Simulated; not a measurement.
B3SbAs2, ordered on the zincblende lattice (Imm2) with 6 atoms a cell at its r2SCAN geometry, run in a plane-wave code at 2 levels of theory. All values are calculated for a non-magnetic cell, which may be hypothetical.

The HSE06 input:
```yaml
crystal:
  lattice:
    - [-1.7453666029, 5.2371157954, 2.4727917339]
    - [1.7453666029, -5.2371157954, 2.4727917339]
    - [1.7453666029, 5.2371157954, -2.4727917339]
  atoms:
    - { symbol: As, position: [0.3296511692, -0.0017236348, 0.331374804] }
    - { symbol: B, position: [0.5597142618, 0.7361917145, 0.8235225473] }
    - { symbol: As, position: [0.6669015612, -0.0017236348, 0.668625196] }
    - { symbol: B, position: [0.9126691672, 0.7361917145, 0.1764774527] }
    - { symbol: Sb, position: [0.0018849745, 0.0018849745, 0.0] }
    - { symbol: B, position: [0.2791788661, 0.7791788661, 0.5] }
kpoints:
  mp_grid: { grid: [6, 6, 6] }
  band_path:
    path:
      - [0.0, 0.0, 0.0]
      - [0.5, -0.5, 0.5]
      - [0.2777670012, -0.2777670012, 0.7222329988]
      - [-0.2777670012, 0.2777670012, 0.2777670012]
      - [0.3057353505, 0.3057353505, -0.3057353505]
      - [0.6942646495, -0.3057353505, 0.3057353505]
      - [0.0, 0.5, 0.0]
      - [0.25, 0.25, 0.25]
      - [0.5, 0.0, 0.0]
      - [0.398437, 0.398438, -0.398438]
      - [0.5388529299, -0.4611470701, 0.4611470701]
    npoints: 1
hamiltonian:
  xc: hse06
scf:
  occupations: { method: fixed }
  n_extra_bands: 5
output:
  forces: true
  stress: true
  eigenvalues: true
```

Main results, then, where recorded, the levels near the gap in eV from the Fermi energy (columns number the bands from 0), one row a point of the path (Γ, X, F₀, Σ₀, Λ₀, G₀, R, W, S, G₀–X (0.48), G₀–X (0.80)):
```
Crystal: 6 atoms, lattice volume = 90.412 Å³
Symmetry: 4 space group operations
Space group: Imm2 (ITA 44)
```
```
Basis set: ecut = 420 eV, 1805 PW (Γ), FFT grids on a1+a2, a2+a3, a3
Bands: 32, of which v1, the nominal top of the filled ones, is band 27 counted from 1 (26 counted from 0)
k-points: 46 of 216 (time reversal used)
Exchange kernel: α = 0.2500, screened, ω = 0.2079 Å⁻¹, Wigner–Seitz truncation, v(0) = 1046.6148 eV·Å³, q-mesh 6×6×6
hybrid outer 1: dexx = +1.471e-2 eV, tail = 1.08e-4 eV
hybrid outer 2: dexx = +8.548e-7 eV, tail = 3.07e-8 eV, Δε = 1.59e-3 eV, ΔF = 1.02e-3 eV/Å
Free energy (F): -16670.884547 eV
Fermi energy:    10.721319 eV
--- Forces (eV/Å), atoms counted from 1 ---
  atom   1  As      0.00000      0.00035      0.01909
  atom   2  B       0.00000      0.02745    -0.00119
  atom   3  As      0.00000    -0.00035      0.01909
  atom   4  B       0.00000    -0.02745    -0.00119
  atom   5  Sb      0.00000      0.00000    -0.00220
  atom   6  B       0.00000      0.00000    -0.03359
--- Stress (GPa, compression-positive) ---
       -1.227697       0.000000       0.000000
        0.000000      -1.290692       0.000000
        0.000000       0.000000      -1.358676
  P = ⅓ Tr σ = -1.2924 GPa (-12.924 kbar)
```
```tsv
band_23	band_24	band_25	band_26	band_27	band_28	band_29
-3.028	-0.250	-0.205	0.000	2.401	3.025	3.795
-3.516	-3.455	-1.539	-0.499	1.543	1.848	3.790
-4.314	-4.294	-3.880	-2.486	1.752	1.919	2.906
-4.314	-4.294	-3.880	-2.486	1.752	1.919	2.906
-2.433	-1.877	-1.654	-1.213	1.606	2.759	3.480
-2.433	-1.877	-1.654	-1.213	1.606	2.759	3.480
-4.329	-4.040	-2.061	-2.024	2.908	4.372	4.758
-4.052	-3.515	-2.752	-2.532	3.737	4.114	4.699
-2.907	-2.754	-1.991	-1.470	2.621	2.852	3.576
-2.260	-2.250	-1.828	-0.719	1.419	2.510	3.022
-3.202	-3.142	-1.584	-0.532	1.485	1.985	3.631
```

The HSE06 gap is indirect, 1.42 eV (Γ to G₀–X (0.48 of the way from G₀)), below the direct gap of 2.02 eV at G₀–X (0.80 of the way from G₀).

**Question.** In the first input these blocks are replaced (the band path and keys that only write files left aside):
```yaml
hamiltonian:
  xc: pbe0
```
What comes out?

**Answer.**
```
Basis set: ecut = 420 eV, 1805 PW (Γ), FFT grids on a1+a2, a2, a2+a3
Bands: 32, of which v1, the nominal top of the filled ones, is band 27 counted from 1 (26 counted from 0)
k-points: 46 of 216 (time reversal used)
hybrid outer 1: dexx = +2.121e-2 eV, tail = 1.36e-4 eV
hybrid outer 2: dexx = +2.487e-6 eV, tail = 6.16e-8 eV, Δε = 2.39e-3 eV, ΔF = 1.05e-3 eV/Å
Free energy (F): -16670.173030 eV
Fermi energy:    10.399817 eV
--- Forces (eV/Å), atoms counted from 1 ---
  atom   1  As      0.00000    -0.00008      0.01945
  atom   2  B       0.00000      0.03112      0.00065
  atom   3  As      0.00000      0.00008      0.01945
  atom   4  B       0.00000    -0.03112      0.00065
  atom   5  Sb      0.00000      0.00000    -0.00181
  atom   6  B       0.00000      0.00000    -0.03838
--- Stress (GPa, compression-positive) ---
       -1.355169       0.000000       0.000000
        0.000000      -1.404820       0.000000
        0.000000       0.000000      -1.475644
  P = ⅓ Tr σ = -1.4119 GPa (-14.119 kbar)
```
```tsv
band_23	band_24	band_25	band_26	band_27	band_28	band_29
-3.078	-0.247	-0.200	0.000	3.075	3.696	4.450
-3.579	-3.512	-1.563	-0.518	2.212	2.513	4.468
-4.371	-4.350	-3.929	-2.524	2.416	2.586	3.583
-4.371	-4.350	-3.929	-2.524	2.416	2.586	3.583
-2.470	-1.905	-1.678	-1.243	2.262	3.420	4.153
-2.470	-1.905	-1.678	-1.243	2.262	3.420	4.153
-4.394	-4.105	-2.091	-2.054	3.571	5.063	5.453
-4.114	-3.575	-2.794	-2.571	4.414	4.800	5.390
-2.951	-2.804	-2.020	-1.503	3.287	3.524	4.248
-2.298	-2.283	-1.856	-0.741	2.080	3.183	3.686
-3.258	-3.193	-1.608	-0.552	2.151	2.654	4.306
```
With PBE0 the valence top lies at Γ and the conduction bottom at G₀–X (0.48 of the way from G₀), 2.08 eV higher; the smallest vertical gap, at G₀–X (0.80 of the way from G₀), is 2.70 eV. The mean pressure at these positions is -1.4 GPa, compression counted positive. The stress of a hybrid is loosely converged here.

Totals of different functionals can't be compared.

Spin-orbit coupling is left out, which matters wherever the heavy atoms make up the band edges.

Wall-clock times with 6 atoms in the input: PBE band structure, 17 s; PBE relaxation, 65 s; r2SCAN relaxation, 73 s; HSE06 single point, 4.9 min; PBE0 single point, 4.9 min. They ran on 4 threads of Arm Neoverse V1. Launch command: `dft run input.yaml --threads 4 --pin off --max-ram 6451MiB --backend cpu --events-out ev --progress --plain --runs-dir out`. Each time covers all that its run computed. The hosts were shared, so the times are rough. The program was a development build.
